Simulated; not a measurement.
The calculation used DFT PBE, scalar-relativistic, plane waves, PAW. Cutoff 420 eV, Γ-centred meshes of about 0.25 Å⁻¹ or finer for metals and 0.3 Å⁻¹ for insulators (2π included), Gaussian smearing. Collinear spin where magnetic atoms keep a moment.

All energies are static (0 K, no zero-point motion).

Compare these two cells of Zr₄VSe, each relaxed at this level.

A. (ferromagnetic moments up to 1.3 μB)

Space group P-6m2 (No. 187). a = 3.332 Å, b = 3.332 Å, c = 13.221 Å, α = 90.00°, β = 90.00°, γ = 120.00°
```csv
atom,site,symmetry,x,y,z
Zr,2i,3m.,0.6667,0.3333,0.6584
Zr,2g,3m.,0.0000,0.0000,0.8509
V,1b,-6m2,0.0000,0.0000,0.5000
Se,1e,-6m2,0.6667,0.3333,0.0000
```

B. (no moments)

Space group P4/mcc (No. 124). a = 6.417 Å, b = 6.417 Å, c = 6.035 Å, α = 90.00°, β = 90.00°, γ = 90.00°
| atom | site | symmetry | x | y | z |
| --- | --- | --- | --- | --- | --- |
| Zr | 8m | m.. | 0.1618 | 0.6719 | 0.0000 |
| V | 2a | 422 | 0.0000 | 0.0000 | 0.7500 |
| Se | 2c | 422 | 0.5000 | 0.5000 | 0.7500 |

Question: Which form is favoured at zero pressure, and by what margin per atom?

Answer: B is lower, by 111 meV/atom. A has space group P-6m2 (No. 187), 21.2 Å³/atom and no gap on its mesh; B has space group P4/mcc (No. 124), 20.7 Å³/atom and no gap. Counting V or Zr atoms around Se (for each partner element, those within 1.25 times its shortest distance or 1.15 times the sum of covalent radii, where it is the nearest in units of that sum or under 1.3), A has Se 6 and B has Se 8. Their magnetic states differ too. Both come from trial cells of a structure search.

No Hubbard U is applied to the 3d shell of V. The magnetic state reached may not be the lowest. Trial moments fell under 0.15 μB along the way in P4/mcc; another start might hold them. With atoms moved at random, B came back. A had no clear such test and can be a saddle point. Some structure types and database cells were kept out of the candidates from the start, so a known form may be missing.

Wall times, where recorded: PBE cell relaxation (3 runs, 6 to 12 atoms), 2.1 to 5.9 min each on one thread; PBE phonon run, 29 min on 3 threads. They ran on Intel Xeon 6975P-C (Granite Rapids). Launch command of the longest: `dft run input.yaml --threads 3 --pin off --max-ram 7680MiB --backend cpu --events-out ev --progress --plain --runs-dir out`. The times give a sense of scale, and aren't a controlled comparison. The hosts were shared, and the program was a development build.
